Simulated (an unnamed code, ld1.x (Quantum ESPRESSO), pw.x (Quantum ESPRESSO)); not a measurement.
## From atom to crystal: TM potential for gold

```json
{
  "Element": "Au (Z = 79)",
  "Generator": "ld1.x (Quantum ESPRESSO) 7.5",
  "Type": "norm-conserving Troullier–Martins (Kleinman–Bylander form)",
  "Functional": "PBE",
  "Relativity": "scalar-relativistic",
  "Frozen core": "[Xe] 4f14",
  "Valence charge": "11",
  "Reference configuration": "5d10 6s1 6p0",
  "Partial waves": "6s (bound): rc 1.80 bohr; 5d (bound): rc 1.95 bohr; 6p (bound, empty): rc 4.10 bohr",
  "Local potential": "the p channel",
  "Core correction": "none"
}
```

Atomic tests: cutoffs needed: 45 Ry and 70 Ry (the cutoffs (Ry, on a coarse ladder) from which the occupation-weighted sum of valence levels, in a spherical-Bessel basis at the reference potential, stays within 10 and 1 mRy of its value at 400 Ry); ghost test: no extra level below or beside the all-electron valence levels (s, d, p, f tested) (spherical-Bessel basis up to 400 Ry, 20 bohr box); configuration tests: 2 of 7 tests not solved or not reliable.

Crystal test: bcc Au in pw.x 7.5, no spin, 14³ k-points, Fermi–Dirac smearing 0.01 Ry, cutoffs 85/340 Ry. The lattice is a test structure that the element need not adopt, and mesh and smearing are coarse.

pw.x input:

```
&control
  calculation='scf', prefix='x', pseudo_dir='./', outdir='./tmp', tstress=.true., disk_io='none'
/
&system
  ibrav=0, nat=1, ntyp=1, ecutwfc=85, ecutrho=340, nbnd=13,
  occupations='smearing', smearing='fd', degauss=0.01
/
&electrons
  conv_thr=1e-09, mixing_beta=0.4, electron_maxstep=70
/
ATOMIC_SPECIES
Au 1.0 Au.UPF
CELL_PARAMETERS angstrom
  -1.65114704 1.65114704 1.65114704
  1.65114704 -1.65114704 1.65114704
  1.65114704 1.65114704 -1.65114704
ATOMIC_POSITIONS crystal
Au 0.0000 0.0000 0.0000
K_POINTS automatic
14 14 14 0 0 0
```

```bash
pw.x < Au.scf.in > Au.scf.out
```

Task: How does the run end?

Result: It converges; the pressure is -8.96 GPa against 0.07 GPa from all-electron LAPW. The largest radius (4.10 bohr) exceeds half the bond length (2.70 bohr), so the spheres overlap, which is one possible source of error among others. This is a poor potential for the solid. Atomic configuration tests: 2 of 7 tests not solved or not reliable. The logarithmic derivative shows an extra or strongly shifted pseudo pole above the reference energy (s near 1.16 Ry). The log shows:

```
     using ibrav=0 with symmetry is DISCOURAGED, use correct ibrav instead
     lattice parameter (alat)  =       5.4044  a.u.
     unit-cell volume          =     121.5105 (a.u.)^3
     number of electrons       =        11.00
     number of Kohn-Sham states=           13
     kinetic-energy cutoff     =      85.0000  Ry
     charge density cutoff     =     340.0000  Ry
     scf convergence threshold =      1.0E-09
     Exchange-correlation= PBE
     number of k points=   104  Fermi-Dirac smearing, width (Ry)=  0.0100
     iteration #  1     ecut=    85.00 Ry     beta= 0.40
     total energy              =     -66.77940003 Ry
     estimated scf accuracy    <       0.05851844 Ry
     iteration #  2     ecut=    85.00 Ry     beta= 0.40
     total energy              =     -66.78594394 Ry
     estimated scf accuracy    <       0.00208214 Ry
     iteration #  3     ecut=    85.00 Ry     beta= 0.40
     total energy              =     -66.78628980 Ry
     estimated scf accuracy    <       0.00008437 Ry
     iteration #  4     ecut=    85.00 Ry     beta= 0.40
     total energy              =     -66.78629248 Ry
     estimated scf accuracy    <       0.00000025 Ry
     iteration #  5     ecut=    85.00 Ry     beta= 0.40
     total energy              =     -66.78629254 Ry
     estimated scf accuracy    <       0.00000002 Ry
     iteration #  6     ecut=    85.00 Ry     beta= 0.40
     the Fermi energy is    14.8090 ev
!    total energy              =     -66.78629254 Ry
     estimated scf accuracy    <          1.5E-10 Ry
     smearing contrib. (-TS)   =      -0.00146026 Ry
     The total energy is F=E-TS. E is the sum of the following terms:
     one-electron contribution =       6.29855268 Ry
     hartree contribution      =       8.01603771 Ry
     xc contribution           =     -10.53583186 Ry
     ewald contribution        =     -70.56359081 Ry
     convergence has been achieved in   6 iterations
          total   stress  (Ry/bohr**3)                   (kbar)     P=      -89.55
     Message from routine punch:
     Nothing written, as per user request (disk_io='none')
```

Run time: one of the runs behind this took 3 s on one thread of Intel Xeon Platinum 8488C. The machine was shared with other jobs, which can slow a run.
